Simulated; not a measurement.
Level of theory: DFT PBE, scalar-relativistic, plane waves, PAW. Settings: cutoff 420 eV, Γ-centred meshes spaced at most about 0.3 Å⁻¹, and about 0.25 Å⁻¹ or finer for metals (2π included), Gaussian smearing. No spin polarisation.

Each guess is relaxed in cell and atoms at zero pressure, on a coarse mesh first where it starts far from rest and then on a converged one. The steps can't lower the symmetry of the start, but it can rise. Energies are static (0 K, no zero-point motion).

Two unrelaxed guesses for OsF2:

Guess 1. (collinear spin from parallel moments)

```
Os F
1.0
     4.75105    0.00000    0.00000
    -2.37553    4.11453    0.00000
     0.00000    0.00000    2.18269
Os F
1 2
Direct
  0.00000 0.00000 0.50000
  0.33333 0.66667 0.50000
  0.66667 0.33333 0.50000
```

Guess 2. (collinear spin from parallel moments)

```
Os F
1.0
     3.75711    0.00000    0.00000
     0.00000    3.75711    0.00000
     0.00000    0.00000    2.47502
Os F
1 2
Direct
  0.00000 0.00000 0.00000
  0.00000 0.50000 0.50000
  0.50000 0.00000 0.50000
```

Question: Which guess leads to the lower structure, and by how much?

Answer: Guess 1 ends lower, by 274 meV/atom. Guess 1: P6/mmm at 14.2 Å³/atom → P6/mmm at 11.3 Å³/atom; Guess 2: P4/mmm at 11.6 Å³/atom → P4/mmm at 13.3 Å³/atom. Counting F atoms around Os (those within 1.25 times the shortest such distance or 1.15 times the sum of covalent radii), the end of guess 1 has Os 6 and the end of guess 2 has Os 8. End of guess 1. Conventional cell: a = 3.894 Å, c = 2.571 Å. Around Os lie 6 F at 2.25 Å and 2 Os at 2.57 Å; around F lie 3 F at 2.25 Å, 3 Os at 2.25 Å and 2 F at 2.57 Å. End of guess 2. Conventional cell: a = 3.994 Å, c = 2.501 Å. Around Os lie 8 F at 2.36 Å and 2 Os at 2.50 Å; F has 4 Os at 2.36 Å, 2 F at 2.50 Å and 4 F at 2.82 Å.

Ends held by symmetry can be saddle points. These runs have no spin–orbit coupling, which can matter for Os.
